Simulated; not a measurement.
ScIr3 on several prototypes, a ranking of structure types by relaxed energy

With the Python package of the program (0.2.0).

At the Python prompt:
```pycon
>>> from dataclasses import dataclass
>>> import csv
>>> import warnings
>>> import dft
>>> import numpy as np
>>> import spglib
>>> @dataclass(frozen=True)
... class Settings:
...     scf_tol: float = 1e-05
...     n_empty: int = 6
...     xc: str = "pbesol"
...     kspacing: float = 0.3
...     occupations: str = "fermi_dirac"
...     smearing_width: float = 0.05
...
>>> cfg = Settings()
>>> def reo3(A, B, a):
...     return (
...         dft.Lattice.cubic(a)
...         .space_group(221)
...         .atom(A, [0, 0, 0])
...         .atom(B, [0.5, 0, 0])
...     )
...
>>> def cu3au(first, second, a):
...     return (
...         dft.Lattice.cubic(a)
...         .space_group(221)
...         .atom(first, [0, 0, 0])
...         .atom(second, [0, 0.5, 0.5])
...     )
...
>>> def fe3al(A, B, a):
...     return (
...         dft.Lattice.fcc(a)
...         .space_group(225)
...         .atom(A, [0, 0, 0])
...         .atom(B, [0.5, 0.5, 0.5])
...         .atom(B, [0.25, 0.25, 0.25])
...         .primitive()
...     )
...
>>> def ground_state(name, crystal):
...     calc = (
...         crystal.calculation()
...         .scf(tolerance=cfg.scf_tol, extra_bands=cfg.n_empty, algorithm="density_mixing", self_checks="low")
...         .functional(cfg.xc)
...         .basis(47 * dft.Ry)
...         .kpoints(spacing=cfg.kspacing)
...         .occupations(cfg.occupations, width=cfg.smearing_width)
...         .stress()
...         .band_table()
...     )
...     calc = calc.relax(force_tolerance=0.01, max_steps=60, cell=True)
...     return calc.run()
...
>>> def pressure_gpa(outcome):
...     return float(np.trace(outcome.report["stress_gpa"]) / 3)
...
>>> def space_group(outcome):
...     sites = outcome.report["lattice"]["sites"]
...     kinds = sorted({site["symbol"] for site in sites})
...     cell = (outcome.lattice.cell_ang, [site["position_frac"] for site in sites], [kinds.index(site["symbol"]) for site in sites])
...     return spglib.get_spacegroup(cell, symprec=0.01)
...
>>> # starting lattice constants are rough guesses; the relaxation finds the rest
>>> warnings.simplefilter("ignore")
>>> phases = {}
>>> phases["ReO3"] = reo3("Sc", "Ir", 4.29)
>>> phases["Cu3Au"] = cu3au("Sc", "Ir", 3.93)
>>> phases["Fe3Al"] = fe3al("Sc", "Ir", 6.23)
>>> done = {}
>>> for name, crystal in phases.items():
...     done[name] = ground_state(name, crystal)
...     print(f"{name}: {done[name].report['energy_sigma0_ev']:.4f} eV, {len(done[name].lattice.sites)} atoms")
...
ReO3: -37497.9831 eV, 4 atoms
Cu3Au: -37510.8695 eV, 4 atoms
Fe3Al: -37508.7481 eV, 4 atoms
>>> energy = {name: o.report["energy_sigma0_ev"] / len(o.lattice.sites) for name, o in done.items()}
>>> lowest = min(energy.values())
>>> rows = [(name, len(o.lattice.sites), 1000 * (energy[name] - lowest), pressure_gpa(o), space_group(o)) for name, o in done.items()]
>>> rows.sort(key=lambda row: row[2])
>>> with open("prototypes.csv", "w", newline="") as handle:
...     writer = csv.writer(handle)
...     writer.writerow(["phase", "atoms", "dE (meV/atom)", "P (GPa)", "space group"])
...     writer.writerows([round(v, 4) if isinstance(v, float) else v for v in row] for row in rows)
...
47
>>> print(open("prototypes.csv").read())
phase,atoms,dE (meV/atom),P (GPa),space group
Cu3Au,4,0.0,0.0298,Pm-3m (221)
Fe3Al,4,530.3629,-0.0019,Fm-3m (225)
ReO3,4,3221.614,0.0004,Pm-3m (221)
>>> print("order:", " < ".join(row[0] for row in rows))
order: Cu3Au < Fe3Al < ReO3
```

Notes:
- These settings explore the input space; cutoff and mesh may be short of convergence.
- For the metals among these phases the mesh is modest: differences between phases can be off by up to 40 meV an atom.
- The program warned that this SCF threshold is loose for forces or stresses.
- Pressure is positive in compression.
- Spin-orbit coupling, which matters for elements this heavy, is left out.
- The cells are built on prototypes, so most aren't the phase found in nature. Rows bear the name of their start, and a relaxation keeps or raises the symmetry. Differences under about 40 meV an atom lie within the error of mesh and functional.
- The script silences warnings, which a real study should read.
- Run time: 67 s on 1 thread of Arm Neoverse V1, with other jobs on the host, peak memory 0.51 GiB.
